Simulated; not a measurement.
An input:

```yaml
crystal:
  lattice:
    - [3.9706272288, -2.3726971634, 0.0]
    - [3.9706272288, 2.3726971634, 0.0]
    - [0.0, 0.0, 10.145699733]
  atoms:
    - { symbol: I, position: [0.8457315776, 0.1542684224, 0.1200270546] }
    - { symbol: I, position: [0.6542684224, 0.3457315776, 0.6200270546] }
    - { symbol: I, position: [0.1542684224, 0.8457315776, 0.8799729454] }
    - { symbol: I, position: [0.3457315776, 0.6542684224, 0.3799729454] }
hamiltonian:
  xc: r2scan
  pseudopotentials:
    kind: paw
    paw:
      I: "pseudopotentials/I.paw"
basis:
  ecutwfc: 500
  fft_grid_basis: typed
kpoints:
  mp_grid: { grid: [8, 8, 3], shift: [0, 0, 0] }
magnetization:
  spin_polarized: false
scf:
  occupations: { method: fermi_dirac, width: 0.05 }
output:
  stress: true
```

and its output:

```
Engine: dft, x86_64-unknown-linux-gnu
Pseudopotentials: kind: paw
Pseudopotential: I, paw, valence charge 17, recommended cutoff 500 eV (meta_gga) 
Functional definition: r2SCAN
  parameter k0 = 0.174
  parameter k1 = 0.065
  parameter a1 = 4.9479
  exchange = r2scan_x(k0 = k0, k1 = k1, a1 = a1)
  correlation = r2scan_c
Crystal: 4 atoms, lattice volume = 191.167 Å³
Basis set: ecut = 500 eV, 4867 PW (Γ), exchange–correlation on 144×144×300 points (64 copies of the dense FFT grid, shifted against one another)
Bands: 39, of which v1, the nominal top of the filled ones, is band 34 counted from 1 (33 counted from 0)
Symmetry: 8 space group operations
Space group: Cmce (ITA 64), of the structure as read, at distance tolerance 5.8e-5 Å
k-points: 42 of 192
Non-local potential: I, projectors of the file, l = 0: 2, l = 1: 2, l = 2: 2, l = 3: 2
PAW form: soft (Blöchl's): semilocal exchange-correlation on the pseudo side does not see the compensation charge
PAW frozen core: I, regenerated for the run's functional (the file was generated under x = pbe(κ = 0.804, μ = 0.2195149727645171), c = pbe(β = 0.06672455060314922))
PAW one-centre angular grid: I, 590 points (default); XC on 160 Gauss nodes
Initial density: superposition of atomic densities (neutral atoms: chi_scale 0, normalization atom), corrected by the library's trained network
Initial wavefunctions: pseudopotential atomic-orbital guess
Functional: x = r2scan, c = r2scan; τ floored in thin density (d = 2e-4 eV/Å³)
SCF iter   1: F=—  HF=-30112.016103 eV  |F-HF|=—  |Δ(HF+E_count)|=         —  Δρ=3.01e-3  dr2=1.97e-2  dr2_τ=5.65e-3  ethr=1.77e-3  ⟨swp⟩=9.1  Hψ=7542  notcnv=0
SCF iter   2: F=—  HF=-30112.019512 eV  |F-HF|=—  |Δ(HF+E_count)|=   3.41e-3  Δρ=1.61e-3  dr2=5.04e-3  dr2_τ=3.76e-5  ethr=2.89e-5  ⟨swp⟩=2.0  Hψ=2614  notcnv=0  defer=3
SCF iter   3: F=—  HF=-30112.018619 eV  |F-HF|=—  |Δ(HF+E_count)|=   8.93e-4  Δρ=4.14e-4  dr2=2.78e-4  dr2_τ=1.72e-5  ethr=7.41e-6  ⟨swp⟩=2.0  Hψ=3270  notcnv=0  defer=3
SCF iter   4: F=—  HF=-30112.018533 eV  |F-HF|=—  |Δ(HF+E_count)|=   8.68e-5  Δρ=1.68e-4  dr2=4.67e-5  dr2_τ=7.65e-7  ethr=4.09e-7  ⟨swp⟩=2.0  Hψ=3063  notcnv=0  defer=3
SCF iter   5: F=—  HF=-30112.018499 eV  |F-HF|=—  |Δ(HF+E_count)|=   3.31e-5  Δρ=3.30e-5  dr2=1.83e-6  dr2_τ=9.48e-8  ethr=6.87e-8  ⟨swp⟩=2.0  Hψ=3063  notcnv=0  defer=3
SCF iter   6: F=—  HF=-30112.018499 eV  |F-HF|=—  |Δ(HF+E_count)|=   3.64e-7  Δρ=1.26e-5  dr2=3.92e-7  dr2_τ=7.66e-9  ethr=2.69e-9  ⟨swp⟩=2.0  Hψ=3063  notcnv=0  defer=3
SCF iter   7: F=-30112.018499 eV  HF=-30112.018499 eV  |F-HF|=5.13e-9  |Δ(HF+E_count)|=   1.72e-7  Δρ=1.52e-6  dr2=6.06e-9  dr2_τ=1.59e-10  ethr=1.47e-10  ⟨swp⟩=6.0  Hψ=6126  notcnv=0
SCF 1 converged in 7 iterations: F = -30112.018499 eV  dr2 = 6.06e-9
SCF converged after 7 iterations
Free energy (F): -30112.018499 eV
Harris-Foulkes:  -30112.018499 eV  (|F-HF|=5.13e-9)
Internal energy: -30112.018497 eV  (E = F + TS)
E sigma→0 (E₀):  -30112.018498 eV
Entropy (-TS):   -0.000003 eV (-0.001 meV/atom)
Fermi energy:    3.772324 eV
--- Per-component energies (eV) ---
  E_band       = -1731.954668
  E_kinetic    = 749.023862
  E_local      = -8647.721224  (includes V_loc(G=0)·N_el)
  E_nonlocal   = -367.786285
  E_hartree    = 4376.796288
  E_xc         = -480.148096
  E_vxc        = -554.382580  (∫ρ·V_xc dr)
  E_paw        = -19347.861163  (= ΣΔE_a)
  E_vpaw       = -1697.701705  (= ΣTr[D̂ρ^β])
  E_aug_tail   = -0.000123  (compensation charges beyond the density's cutoff)
  E_vtau       = 33.017557  (kinetic-family band-sum trace: ∫τ·v_τ [+ j·A + Jᵃ·Aᵃ] dr)
  E_ewald      = -6394.613968
  E_core_change = 0.292212  (= ΣΔE_core)
  E_smearing   = -0.000003  (= −TS)
  E_closure    = -0.000000  (closes the sum)
  Σ components = -30112.018499   (vs F -30112.018499, Δ=0.00e0)
--- Stress (GPa, compression-positive) ---
       -0.219287       0.000000       0.000000
        0.000000      -1.501036       0.000000
        0.000000       0.000000      -2.913334
  P = ⅓ Tr σ = -1.5446 GPa (-15.446 kbar)
```

Timing: the r2SCAN equation of state behind this (4 atoms in its input) needed 37 s (wall time) on one thread (processor not recorded). The program was a development build.
